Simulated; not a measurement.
Stability checks on a candidate for SiF₄

The cell was found from a structure generator's guess, not taken from experiment.

Method: DFT PBE, scalar-relativistic, plane waves, PAW. Cutoff 420 eV, Γ-centred 6×6×8 mesh (5-atom cell), Gaussian smearing of 0.02 eV, no spin polarisation.

```cif
data_structure
_symmetry_space_group_name_H-M 'Cmmm'
_symmetry_Int_Tables_number 65
_cell_length_a 6.8315
_cell_length_b 7.5802
_cell_length_c 2.7976
_cell_angle_alpha 90.000
_cell_angle_beta 90.000
_cell_angle_gamma 90.000
_cell_volume 144.87
loop_
_atom_site_label
_atom_site_type_symbol
_atom_site_symmetry_multiplicity
_atom_site_Wyckoff_symbol
_atom_site_fract_x
_atom_site_fract_y
_atom_site_fract_z
_atom_site_occupancy
Si1 Si 2 a 0.00000 0.00000 0.00000 1
F1 F 4 i 0.50000 0.71124 0.00000 1
F2 F 4 h 0.17162 0.00000 0.50000 1
```

Energies over the elements count from the elements' standard structures at the same level (F₂ as a molecule), with no fitted energy shifts.

Problem. These tests were run: energy against the elements; phonons on a 1×1×4 q mesh; elastic tensor. What do they show?

Solution.

```tsv
test	result
energy against the elements	−2.906 eV/atom
phonons on a 1×1×4 q mesh	imaginary modes down to 102i cm⁻¹
elastic tensor	least eigenvalue 1 GPa
```

It fails one test: phonons on a 1×1×4 q mesh. So it isn't even a local minimum.

No dispersion correction is applied, so the spacing and binding between layers, chains or molecules are poorly described. The run for the phonons used a 6×6×8 k mesh. The run for the elastic tensor used a 6×6×8 k mesh.

Wall times, where recorded: PBE single point (5 atoms), 1.6 s; PBE cell relaxation (2 runs, 5 atoms), 32 s to 2.2 min each; PBE elastic-constant run (5 atoms), 5.2 min; PBE phonon run, 7.1 min. They ran on one thread of Arm Neoverse V2. Launch command: `dft run input.yaml --threads 1 --pin off --max-ram 2048MiB --backend cpu --events-out ev --progress --plain --runs-dir out`. Each time covers all that its run computed. The hosts were shared with other jobs. The program was a development build.
